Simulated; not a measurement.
## PbFCl-type ThNCl

Method: r²SCAN, scalar-relativistic; no spin polarisation; PAW, 500 eV, Γ-centred 6×6×4 mesh, 0.05 eV Gaussian smearing; PAW files: the program's generated set soft_2.

```xyz
6
Lattice="4.0878 0.0000 0.0000 0.0000 4.0878 0.0000 0.0000 0.0000 7.0162" Properties=species:S:1:pos:R:3 pbc="T T T"
Th    2.0439    0.0000    1.1542
Th    0.0000    2.0439    5.8620
N     0.0000    0.0000    0.0000
N     2.0439    2.0439    0.0000
Cl    2.0439    0.0000    4.3699
Cl    0.0000    2.0439    2.6463
```

The cell came from substitution into a structure type; whether the compound takes it is for experiment to say.

The cell is relaxed to zero pressure at this level.

Elastic constants come from the stress of slightly strained cells with relaxed atoms, in GPa, Voigt order xx, yy, zz, yz, xz, xy in the Cartesian frame of the vectors above.

Give the elastic tensor.

```
184  62  60   0   0   0
 62 184  60   0   0   0
 60  60 100   0   0   0
  0   0   0  31   0   0
  0   0   0   0  31   0
  0   0   0   0   0  90
```

Is the crystal mechanically stable, and what are its polycrystalline moduli?

Stable against homogeneous strain: the smallest eigenvalue of the tensor is 31 GPa. Hill averages: K = 89 GPa, G = 45 GPa, E = 115 GPa, ν = 0.28.

These numbers lack spin–orbit coupling.

Wall times with 6 atoms in the input: r2SCAN single point, 15 s; r2SCAN elastic-constant run, 2.3 min. They ran on 8 threads (processor not recorded). The times give a sense of scale, and aren't a controlled comparison. The program was a development build.
